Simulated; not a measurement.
**CuCl: LAPW beside PAW**

Does the method matter for CuCl? The same cell, functional and mesh are run with full-potential LAPW, frozen-core PAW and datasets made for this crystal.

Method: DFT LDA, scalar-relativistic.

**Measured values to compare with.**

A printed reference work, data compilation reports, for a bulk crystal of CuCl at 4.2 K: band gap 3.399 eV (direct).

The results are compared with them further down.

### 1 Starting point

Symmetry: F-43m, No. 216, cubic system. Conventional cell: a = 5.420 Å, b = 5.420 Å, c = 5.420 Å, α = 90.00°, β = 90.00°, γ = 90.00°. Cu (site symmetry -43m) has 4 Cl at 2.35 Å as nearest neighbours. Cl (site symmetry -43m) is surrounded by 4 Cu at 2.35 Å.

Coordinates:

```xyz
2
Lattice="0.0000 2.7101 2.7101 2.7101 0.0000 2.7101 2.7101 2.7101 0.0000" Properties=species:S:1:pos:R:3 pbc="T T T"
Cu    0.0000    0.0000    0.0000
Cl    4.0652    4.0652    4.0652
```

The geometry is a database entry used as it stands. It may stem from high pressure or temperature, or be incomplete, so it serves as a test cell.

Atoms are numbered in the order of the input: Cu1, Cl2.

### 2 Full-potential LAPW

The input, input.yaml:

```yaml
crystal:
  lattice:
    - [0.0, 2.7101, 2.7101]
    - [2.7101, 0.0, 2.7101]
    - [2.7101, 2.7101, 0.0]
  atoms:
    - { symbol: Cu, position: [0.0, 0.0, 0.0] }
    - { symbol: Cl, position: [0.75, 0.75, 0.75] }
kpoints:
  mp_grid: { grid: [11, 11, 11] }
  band_path:
    path:
      - [0.0, 0.0, 0.0]
      - [-0.5, -0.5, 0.0]
      - [-0.375, -0.375, 0.25]
      - [-0.375, 0.0, 0.375]
      - [0.0, 0.0, 0.0]
      - [0.0, 0.0, 0.5]
      - [-0.5, -0.25, 0.25]
      - [-0.5, -0.5, 0.0]
    npoints: 14
scf:
  occupations: { method: fermi_dirac, width: 0.03 }
hamiltonian:
  xc: lda
  pseudopotentials: { kind: all_electron, lapw: { basis_error: 0.00025 } }
output:
  forces: true
  stress: true
  eigenvalues: true
  populations: true
  dos: { projected: true, de: 0.2, e_range: [-14, 8] }
```

Launch:

```bash
dft run input.yaml --threads 1 --pin off --max-ram 3072MiB --backend cpu --events-out ev --progress --plain --runs-dir out
```

The program printed:

```text
Cu: projections on atomic orbitals take those of the free atom 1s2 2s2 2p6 3s2 3p6 3d10 4s1, of charge +0.00 (hamiltonian.pseudopotentials.projection_atoms)
Cl: projections on atomic orbitals take those of the free atom 1s2 2s2 2p6 3s2 3p5, of charge +0.00 (hamiltonian.pseudopotentials.projection_atoms)
LAPW: plane waves up to 9.323 Å⁻¹, error target 2.5e-4 eV per atom; small_component_spin mean_spin; Cl in spheres of 1.053 Å, 15 of its electrons in bands, Dirac shells []; Cu in spheres of 1.294 Å, 19 of its electrons in bands, Dirac shells []
Engine: dft
Pseudopotentials: kind: all_electron
Pseudopotential: Cu, LAPW, valence charge 19, Koelling and Harmon's equation, gaussian nucleus
Pseudopotential: Cl, LAPW, valence charge 15, Koelling and Harmon's equation, gaussian nucleus
Functional definition: SPW92
  exchange = slater_x
  correlation = pw_c
Crystal: 2 atoms, lattice volume = 39.809 Å³
Basis set: ecut = 331.1569080869409 eV, 537 PW (Γ), exchange–correlation at level 2
Bands: 21, of which v1, the nominal top of the filled ones, is band 17 counted from 1 (16 counted from 0)
Symmetry: 24 space group operations
Space group: F-43m (ITA 216), of the structure as read, at distance tolerance 3.4e-5 Å
k-points: 56 of 1331 (time reversal used)
Non-local potential: Cu, projectors of the file, none
Non-local potential: Cl, projectors of the file, none
Initial density: superposition of atomic densities (chi_scale 0.1, normalization cell, long waves kept (reshape's long-wave potential 0.00 eV rms))
Initial wavefunctions: plane waves of lowest kinetic energy (no species holds an atomic orbital)
Functional: x = slater, c = lda
iter 1 solved again at ethr=8.06e-4 eV; its pass at ethr=1.00e-1 eV (dr2=2.74e-1 eV) is discarded
SCF iter   1: F=—  HF=-57488.535110 eV  |F-HF|=—  |Δ(HF+E_count)|=         —  Δρ=2.28e-2  dr2=2.75e-1  ethr=8.06e-4  ⟨swp⟩=2.0  Hψ=8067  notcnv=0
preconditioner: auto → none  [insulator: Δε(μ)=0.176 eV  Ē_g=9.886 eV  σ=0.030 eV  W_gap=0.88  n_scr=14 (ndim 8)  ℏωp=25.0 eV  f_vac=0.178  D(μ)=0.07/eV (n_scr^D=0)  ε∞_Penn≈7.4]
SCF iter   2: F=—  HF=-57488.790690 eV  |F-HF|=—  |Δ(HF+E_count)|=   2.56e-1  Δρ=1.58e-2  dr2=1.43e-1  ethr=8.06e-4  ⟨swp⟩=3.0  Hψ=4102  notcnv=0
SCF iter   3: F=—  HF=-57488.326439 eV  |F-HF|=—  |Δ(HF+E_count)|=   4.64e-1  Δρ=6.74e-3  dr2=1.65e-2  ethr=4.20e-4  ⟨swp⟩=3.0  Hψ=3771  notcnv=0
SCF iter   4: F=—  HF=-57488.299061 eV  |F-HF|=—  |Δ(HF+E_count)|=   2.74e-2  Δρ=2.24e-3  dr2=1.94e-3  ethr=4.86e-5  ⟨swp⟩=3.0  Hψ=3788  notcnv=0
iter 5 solved again at ethr=9.32e-8 eV; its pass at ethr=5.72e-6 eV (dr2=3.17e-5 eV) is discarded
SCF iter   5: F=—  HF=-57488.296761 eV  |F-HF|=—  |Δ(HF+E_count)|=         —  Δρ=2.62e-4  dr2=3.13e-5  ethr=9.32e-8  ⟨swp⟩=2.0  Hψ=5784  notcnv=0
the basis was enlarged: its passes take 129.9 KiB over the memory plan, 1 of 1 planned eigensolver slots
SCF iter   6: F=—  HF=-57488.296751 eV  |F-HF|=—  |Δ(HF+E_count)|=   1.03e-5  Δρ=6.23e-5  dr2=8.72e-7  ethr=9.22e-8  ⟨swp⟩=2.0  Hψ=3361  notcnv=0
SCF iter   7: F=-57488.296750 eV  HF=-57488.296750 eV  |F-HF|=1.96e-10  |Δ(HF+E_count)|=   7.50e-7  Δρ=6.27e-6  dr2=9.49e-9  ethr=2.56e-9  ⟨swp⟩=2.3  Hψ=3378  notcnv=0
SCF 1 converged in 7 iterations: F = -57488.296750 eV  dr2 = 9.49e-9
NSCF: frozen V_eff on 99 k-points
SCF converged after 7 iterations
Free energy (F): -57488.296750 eV
Harris-Foulkes:  -57488.296750 eV  (|F-HF|=1.96e-10)
Internal energy: -57488.296747 eV  (E = F + TS)
E sigma→0 (E₀):  -57488.296748 eV
Entropy (-TS):   -0.000003 eV (-0.002 meV/atom)
Fermi energy:    7.429006 eV
--- Per-component energies (eV) ---
  E_band       = -2072.204969
  E_kinetic    = 58292.193869
  E_xc         = -2501.188706
  E_electrostatic = -113279.301910  (all electrons and nuclei)
  E_smearing   = -0.000003  (= −TS)
  E_closure    = 0.000000  (closes the sum)
  E_atoms      = -57480.585622  (free atoms, spherical and without spin; not in F)
  Σ components = -57488.296750   (vs F -57488.296750, Δ=0.00e0)
  Basis errors (estimates in eV, not in F): energy 1.1e-4 per atom: plane waves 9.8e-5 (5.9e-5 summed), levels above the bands 1.4e-119, relativity 2.2e-9, radial functions 9.6e-6, core shells 1.1e-10; eigenvalues (radial functions only) 3.1e-7; not estimated: angular momenta, meshes, grids; target (lapw.basis_error) 2.5e-4; muffin-tin radii Cl 1.053 Å, Cu 1.294 Å
--- Forces (eV/Å), atoms counted from 1 ---
  atom   1  Cu     0.00000000    -0.00000000    -0.00000000
  atom   2  Cl    -0.00000000     0.00000000     0.00000000
  max |Σ_I F_I| component: 5.55e-17 eV/Å
--- Stress (GPa, compression-positive) ---
       -6.570745       0.000000      -0.000000
        0.000000      -6.570745       0.000000
       -0.000000       0.000000      -6.570745
  P = ⅓ Tr σ = -6.5707 GPa (-65.707 kbar)
--- Band table (eV; the first three rows and the last of 56) ---
  k-point 0: bands = ["-239.2792", "-179.1739", "-179.1739", "-179.1739", "-103.0632", "-60.9321", "-60.9321", "-60.9321", "-9.6009", "2.3771", "2.3771", "2.3771", "5.6679", "5.6679", "7.2002", "7.2002", "7.2002", "7.5898", "13.7947", "13.7947", "13.7947"]
  k-point 1: bands = ["-239.2792", "-179.1739", "-179.1739", "-179.1739", "-103.0632", "-60.9322", "-60.9321", "-60.9321", "-9.5670", "2.2062", "2.3801", "2.3801", "5.6625", "5.6625", "6.9275", "7.1596", "7.1596", "8.0265", "13.5822", "13.9067", "13.9067"]
  k-point 2: bands = ["-239.2792", "-179.1739", "-179.1739", "-179.1739", "-103.0632", "-60.9323", "-60.9322", "-60.9322", "-9.4740", "1.7913", "2.3872", "2.3872", "5.6549", "5.6549", "6.5793", "7.0493", "7.0493", "8.7499", "13.2207", "14.1547", "14.1547"]
  k-point 55: bands = ["-239.2792", "-179.1739", "-179.1739", "-179.1739", "-103.0632", "-60.9325", "-60.9325", "-60.9323", "-8.9960", "1.2150", "1.5618", "2.2117", "5.4733", "5.6033", "5.8440", "6.0494", "6.3846", "12.0767", "12.2945", "14.3392", "15.1669"]
--- Löwdin populations: 2 sites ---
  site symbol       q [e]
     0     Cu     28.4247
     1     Cl     17.4135
  spilling = 0.003517 (of n_electrons = 46.000000)
```

Run time: 59 s. Hardware: 1 thread of Arm Neoverse N1, shared host; peak memory 0.35 GiB.

Read from it: pressure -6.57 GPa; gap 0.39 eV, direct at Γ.

Levels at the path's labelled points, in eV from the valence-band top:

```csv
point,band 14,band 15,band 16,band 17,band 18,band 19,band 20
Γ,-1.53,0.00,0.00,0.00,0.39,6.59,6.59
X,-1.43,-1.35,-1.14,-1.14,3.32,4.35,8.55
U,-1.46,-1.38,-1.06,-0.91,4.10,5.02,7.87
K,-1.46,-1.38,-1.06,-0.91,4.10,5.02,7.87
Γ,-1.53,0.00,0.00,0.00,0.39,6.59,6.59
L,-1.46,-1.41,-0.57,-0.57,2.75,6.67,7.03
W,-1.63,-1.36,-1.16,-0.82,4.96,5.13,7.27
X,-1.43,-1.35,-1.14,-1.14,3.32,4.35,8.55
```

States per cell in windows of 1 eV (zero at the valence-band top; grid of 0.20 eV, so sharp peaks spill over the borders):

```csv
from,to,total,Cu 3d,Cl 3p,Cu 4s
-7,-6,1.41,0.06,1.10,0.23
-6,-5,1.73,0.19,1.42,0.10
-5,-4,2.86,0.49,2.33,0.00
-4,-3,0.00,0.00,0.00,0.00
-3,-2,0.00,0.00,0.00,0.00
-2,-1,5.94,5.75,0.08,0.02
-1,0,4.04,3.37,0.57,0.02
0,1,0.03,0.01,0.01,0.01
1,2,0.09,0.00,0.01,0.06
2,3,0.32,0.00,0.05,0.20
3,4,0.91,0.01,0.11,0.46
4,5,1.03,0.01,0.12,0.40
```

### 3 Frozen-core PAW

input.yaml: that of step 2 with these lines changed.

```diff
@@ -25,3 +25,3 @@
   xc: lda
-  pseudopotentials: { kind: all_electron, lapw: { basis_error: 0.00025 } }
+  pseudopotentials: { kind: paw }
 output:
@@ -30,3 +30,9 @@
   eigenvalues: true
+  efg: { contact_densities: true }
   populations: true
+  bader: true
   dos: { projected: true, de: 0.2, e_range: [-14, 8] }
+  write_density: true
+  write_potential: true
+  elf: true
+  volumetric_format: npy
```

Launch:

```bash
dft run input.yaml --threads 1 --pin off --max-ram 3072MiB --backend cpu --events-out ev --progress --plain --runs-dir out
```

The program printed:

```text
Engine: dft
Pseudopotentials: kind: paw
Pseudopotential: Cu, paw, valence charge 19, recommended cutoff 420 eV (normal)
Pseudopotential: Cl, paw, valence charge 7, recommended cutoff 420 eV (normal)
Functional definition: SPW92
  exchange = slater_x
  correlation = pw_c
Crystal: 2 atoms, lattice volume = 39.809 Å³
Basis set: ecut = 420 eV, 749 PW (Γ)
Bands: 17, of which v1, the nominal top of the filled ones, is band 13 counted from 1 (12 counted from 0)
Symmetry: 24 space group operations
Space group: F-43m (ITA 216), of the structure as read, at distance tolerance 3.4e-5 Å
k-points: 56 of 1331 (time reversal used)
Non-local potential: Cu, projectors of the file, l = 0: 3, l = 1: 2, l = 2: 3, l = 3: 1
Non-local potential: Cl, projectors of the file, l = 0: 2, l = 1: 2, l = 2: 2
PAW form: soft (Blöchl's): semilocal exchange-correlation on the pseudo side does not see the compensation charge
PAW frozen core: Cu, regenerated for the run's functional, and the local potential with it (the file was generated under x = pbe(κ = 0.804, μ = 0.2195149727645171), c = pbe(β = 0.06672455060314922))
PAW frozen core: Cl, regenerated for the run's functional, and the local potential with it (the file was generated under x = pbe(κ = 0.804, μ = 0.2195149727645171), c = pbe(β = 0.06672455060314922))
PAW one-centre angular grid: Cu, 590 points (default); XC on 64 Gauss nodes
PAW one-centre angular grid: Cl, 110 points (default); XC on 64 Gauss nodes
Initial density: superposition of atomic densities (neutral atoms: chi_scale 0, normalization atom), corrected by the library's trained network
Initial wavefunctions: pseudopotential atomic-orbital guess
Functional: x = slater, c = lda
SCF iter   1: F=—  HF=-7600.478785 eV  |F-HF|=—  |Δ(HF+E_count)|=         —  Δρ=1.59e-2  dr2=5.60e-2  ethr=1.77e-3  ⟨swp⟩=6.0  Hψ=4951  notcnv=0
preconditioner: auto → none  [insulator: Δε(μ)=0.216 eV  Ē_g=10.164 eV  σ=0.030 eV  W_gap=0.91  n_scr=14 (ndim 8)  ℏωp=25.0 eV  f_vac=0.149  D(μ)=0.01/eV (n_scr^D=0)  ε∞_Penn≈7.0]
SCF iter   2: F=—  HF=-7600.480567 eV  |F-HF|=—  |Δ(HF+E_count)|=   1.78e-3  Δρ=1.51e-2  dr2=5.82e-2  ethr=2.15e-4  ⟨swp⟩=2.1  Hψ=2296  notcnv=0
SCF iter   3: F=—  HF=-7600.464149 eV  |F-HF|=—  |Δ(HF+E_count)|=   1.64e-2  Δρ=4.19e-3  dr2=3.19e-3  ethr=2.15e-4  ⟨swp⟩=2.1  Hψ=1505  notcnv=0
SCF iter   4: F=—  HF=-7600.463586 eV  |F-HF|=—  |Δ(HF+E_count)|=   5.63e-4  Δρ=1.25e-3  dr2=2.52e-4  ethr=1.23e-5  ⟨swp⟩=2.0  Hψ=1669  notcnv=0
SCF iter   5: F=—  HF=-7600.463534 eV  |F-HF|=—  |Δ(HF+E_count)|=   5.14e-5  Δρ=9.35e-5  dr2=2.01e-6  ethr=9.68e-7  ⟨swp⟩=1.1  Hψ=979  notcnv=0
SCF iter   6: F=—  HF=-7600.463531 eV  |F-HF|=—  |Δ(HF+E_count)|=   2.90e-6  Δρ=1.03e-5  dr2=3.05e-8  ethr=3.85e-10  ⟨swp⟩=6.6  Hψ=6051  notcnv=0
SCF iter   7: F=-7600.463531 eV  HF=-7600.463531 eV  |F-HF|=3.52e-10  |Δ(HF+E_count)|=   7.02e-9  Δρ=2.92e-6  dr2=1.68e-9  ethr=1.17e-10  ⟨swp⟩=5.8  Hψ=5189  notcnv=0
SCF 1 converged in 7 iterations: F = -7600.463531 eV  dr2 = 1.68e-9
NSCF: frozen V_eff on 99 k-points
SCF converged after 7 iterations
Free energy (F): -7600.463531 eV
Harris-Foulkes:  -7600.463531 eV  (|F-HF|=3.52e-10)
Internal energy: -7600.463528 eV  (E = F + TS)
E sigma→0 (E₀):  -7600.463530 eV
Entropy (-TS):   -0.000004 eV (-0.002 meV/atom)
Fermi energy:    7.103120 eV
--- Per-component energies (eV) ---
  E_band       = -527.055434
  E_kinetic    = 461.526043
  E_local      = -5877.647822  (includes V_loc(G=0)·N_el)
  E_nonlocal   = 441.493830
  E_hartree    = 2578.972202
  E_xc         = -191.854289
  E_vxc        = -232.901484  (∫ρ·V_xc dr)
  E_paw        = -2233.251983  (= ΣΔE_a)
  E_vpaw       = -477.469095  (= ΣTr[D̂ρ^β])
  E_aug_tail   = 0.000316  (compensation charges beyond the density's cutoff)
  E_ewald      = -2780.341978
  E_core_change = 0.640152  (= ΣΔE_core)
  E_smearing   = -0.000004  (= −TS)
  E_closure    = -0.000000  (closes the sum)
  Σ components = -7600.463531   (vs F -7600.463531, Δ=0.00e0)
--- Forces (eV/Å), atoms counted from 1 ---
  atom   1  Cu     0.00000000    -0.00000000     0.00000000
  atom   2  Cl     0.00000000     0.00000000    -0.00000000
  max |Σ_I F_I| component: 2.45e-16 eV/Å
--- Stress (GPa, compression-positive) ---
       -6.585629      -0.000000      -0.000000
        0.000000      -6.585629       0.000000
       -0.000000       0.000000      -6.585629
  P = ⅓ Tr σ = -6.5856 GPa (-65.856 kbar)
--- PAW observables at the nuclei: V_zz in 10²¹ V/m², potentials from the cell's mean, atoms counted from 1 ---
  atom   1  Cu V_zz =    -0.000000   η = 0.0000   by run symmetry: forbidden
            electrostatic potential = -3753.602151 V   contact ρ = 146754.407953 e/Å³
  atom   2  Cl V_zz =    -0.000000   η = 0.0000   by run symmetry: forbidden
            electrostatic potential = -1774.424560 V   contact ρ = 23905.280327 e/Å³
--- Band table (eV; the first three rows and the last of 56) ---
  k-point 0: bands = ["-103.3902", "-61.2560", "-61.2560", "-61.2560", "-9.9345", "2.0525", "2.0525", "2.0525", "5.3447", "5.3447", "6.8770", "6.8770", "6.8770", "7.2612", "13.4666", "13.4666", "13.4666"]
  k-point 1: bands = ["-103.3902", "-61.2561", "-61.2560", "-61.2560", "-9.9005", "1.8813", "2.0554", "2.0554", "5.3392", "5.3392", "6.6036", "6.8364", "6.8364", "7.6985", "13.2546", "13.5784", "13.5784"]
  k-point 2: bands = ["-103.3903", "-61.2562", "-61.2560", "-61.2560", "-9.8074", "1.4657", "2.0624", "2.0624", "5.3317", "5.3317", "6.2557", "6.7261", "6.7261", "8.4217", "12.8940", "13.8263", "13.8263"]
  k-point 55: bands = ["-103.3902", "-61.2564", "-61.2563", "-61.2562", "-9.3287", "0.8883", "1.2355", "1.8851", "5.1499", "5.2801", "5.5207", "5.7263", "6.0613", "11.7510", "11.9678", "14.0116", "14.8408"]
--- Löwdin populations: 2 sites ---
  site symbol       q [e]
     0     Cu     18.4218
     1     Cl      7.4137
  spilling = 0.006327 (of n_electrons = 26.000000)
--- Bader charges: 2 sites ---
  site symbol  charge [e]  shift [e]
     0     Cu      0.5545     0.0003
     1     Cl     -0.5545     0.0003
  estimated error of the sums over rays = 2.6e-4 e
```

Run time: 36 s. Hardware: 1 thread of Arm Neoverse N1, shared host; peak memory 0.37 GiB.

In short: pressure -6.59 GPa; gap 0.38 eV, direct at Γ.

```csv
atom,Bader charge (e),basin volume (Å³)
Cu1,+0.55,15.49
Cl2,-0.55,24.32
```

The fields are shown in the conventional cell of this run's space group, carried over from its grid by interpolation.

Density in a lattice plane of the grid's cell (edges 5.42 and 5.42 Å, at 0.000 of the third edge), which holds Cu.

Values in e/Å³, 12 rows by 12 columns:
```
13.58  3.62  0.36  0.11  0.05  0.03  0.02  0.03  0.05  0.11  0.36  3.61
 0.64  0.36  0.19  0.13  0.09  0.05  0.04  0.05  0.09  0.13  0.19  0.36
 0.10  0.11  0.13  0.15  0.13  0.11  0.10  0.11  0.13  0.14  0.13  0.11
 0.04  0.05  0.09  0.13  0.19  0.36  0.64  0.36  0.19  0.13  0.09  0.05
 0.02  0.03  0.05  0.11  0.36  3.62 13.58  3.61  0.36  0.11  0.05  0.03
 0.01  0.02  0.04  0.10  0.64 13.58 70.50 13.58  0.64  0.10  0.04  0.02
 0.02  0.03  0.05  0.11  0.36  3.61 13.58  3.62  0.36  0.11  0.05  0.03
 0.04  0.05  0.09  0.13  0.19  0.36  0.64  0.36  0.19  0.13  0.09  0.05
 0.10  0.11  0.13  0.14  0.13  0.11  0.10  0.11  0.13  0.15  0.13  0.11
 0.64  0.36  0.19  0.13  0.09  0.05  0.04  0.05  0.09  0.13  0.19  0.36
13.58  3.61  0.36  0.11  0.05  0.03  0.02  0.03  0.05  0.11  0.36  3.62
70.50 13.58  0.64  0.10  0.04  0.02  0.01  0.02  0.04  0.10  0.64 13.58
```
Columns run along the first of these edges and rows up along the second, over one cell in 12 and 12 even steps from the bottom left corner. Atoms in the plane (fractional): Cu at (0.00, 0.00), Cu at (0.50, 0.50).

ELF in the same plane.

Ten even steps from ' ' (0.01) to '@' (0.93):
```
##**--::......                      ......::--**
----::............              ............::--
..........::::::::..          ..::::::::........
........::------::....      ....::------::......
........::--==--::..............::--==--::......
    ....::------::..............::------::....  
      ..::::::::..................::::::::..    
        ............::------::............      
            ......::--**##**--::......          
            ......::==%%@@%%==::......          
            ......::--**##**--::......          
        ............::------::............      
      ..::::::::..................::::::::..    
    ....::------::..............::------::....  
........::--==--::..............::--==--::......
........::------::....      ....::------::......
..........::::::::..          ..::::::::........
----::............              ............::--
##**--::......                      ......::--**
@@%%==::......                      ......::==%%
```
Columns run along the first of these edges and rows up along the second, over one cell in 24 and 20 even steps from the bottom left corner. Atoms in the plane (fractional): Cu at (0.00, 0.00), Cu at (0.50, 0.50).

Both are smooth fields of the valence electrons: close to the nuclei they are not physical.

Outside the cores ELF peaks at 0.88 in the shell around Cl, 0.7 Å from Cl.

(Part 1 of 2 ends here.)
